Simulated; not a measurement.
Theory: DFT PBE, scalar-relativistic, plane waves, PAW. All cells share a 420 eV cutoff and Γ-centred k meshes spaced at most about 0.3 Å⁻¹ (about 0.25 or finer for metals, 2π included). No spin polarisation.

Each guess is relaxed in cell and atoms at zero pressure, on a coarse mesh first where it starts far from rest and then on a converged one. The steps can't lower the symmetry of the start, but it can rise. Energies are static (0 K, no zero-point motion).

Two unrelaxed guesses for Rb4O:

A.

```xyz
5
Lattice="-3.7872 3.7872 3.3876 3.7872 -3.7872 3.3876 3.7872 3.7872 -3.3876" Properties=species:S:1:pos:R:3 pbc="T T T"
Rb    1.7760    3.7872    0.0000
Rb    2.0112    0.0000    3.3876
Rb    3.7872    1.7760    0.0000
Rb    0.0000    2.0112    3.3876
O     0.0000    0.0000    3.3876
```

B.

```xyz
5
Lattice="-3.8697 3.8697 3.8697 3.8697 -3.8697 3.8697 3.8697 3.8697 -3.8697" Properties=species:S:1:pos:R:3 pbc="T T T"
Rb    1.3312    1.3312    1.3312
Rb   -2.5385    2.5385    2.5385
Rb    2.5385    2.5385   -2.5385
Rb    2.5385   -2.5385    2.5385
O     0.0000    0.0000    0.0000
```

Question: Where do they end, and which end is lower?

Answer: B ends lower, by 100 meV/atom. A: I4/mmm at 38.9 Å³/atom → I4/mmm at 68.1 Å³/atom; B: I-43m at 46.4 Å³/atom → I-43m at 68.8 Å³/atom. Counting Rb atoms around O (those within 1.25 times the shortest such distance or 1.15 times the sum of covalent radii), the end of A and the end of B both have O 4. End of A. Conventional cell: a = 11.582 Å, c = 5.075 Å. Rb has 1 O at 2.59 Å and 2 Rb at 3.66 Å; O has 4 Rb at 2.59 Å. End of B. Conventional cell: a = 8.827 Å. Rb is surrounded by 1 O at 2.56 Å and 3 Rb at 4.17 Å; O has 4 Rb at 2.56 Å.

Cells without such a test can be saddle points. Shaken at random and relaxed again, the end of B came back. A magnetic state wasn't ruled out in cells without spin, among them I-43m, I4/mmm.
